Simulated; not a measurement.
## Structures of Y3Zr: which is lowest?

Plane-wave DFT with scalar-relativistic PAW potentials, cutoff 420 eV, Γ-centred meshes chosen by cell and gap, Gaussian smearing with energies taken to zero width. Every cell was relaxed (cell and atoms) in a run of its own, within the symmetry of its start. Functional: PBE.

Relaxed structures (starts from databases or built by putting these elements on another compound's sites):
A. Pm-3m, 4 atoms in the computed cell, a = 4.901 Å; sites (symmetry × multiplicity) Y 4/mm.m × 3, Zr m-3m × 1; start: built
B. Pm-3n, 8 atoms in the computed cell, a = 6.242 Å; sites (symmetry × multiplicity) Y -4m.2 × 6, Zr m-3. × 2; start: built

Task: Rank them by energy. Could pressure change the order?

Result:
```tsv
structure	group	E − E(lowest) (meV/atom)	V (Å³/atom)	gap on mesh (eV)
A	Pm-3m	0.0	29.44	0.00
B	Pm-3n	217	30.40	0.00
```

A is lowest, 217 meV/atom under B. The lowest is also the densest of these, so pressure wouldn't bring one of the others in at first order. Other structures may lie lower than all of these, and vibrations aren't counted.

Time and hardware: of two timed runs behind this (PBE cell relaxation; inputs of 4 to 8 atoms), the shorter needed 36 s of wall time and the longer 79 s, on one thread of Arm Neoverse V1. The hosts were shared, and the program was a development build.
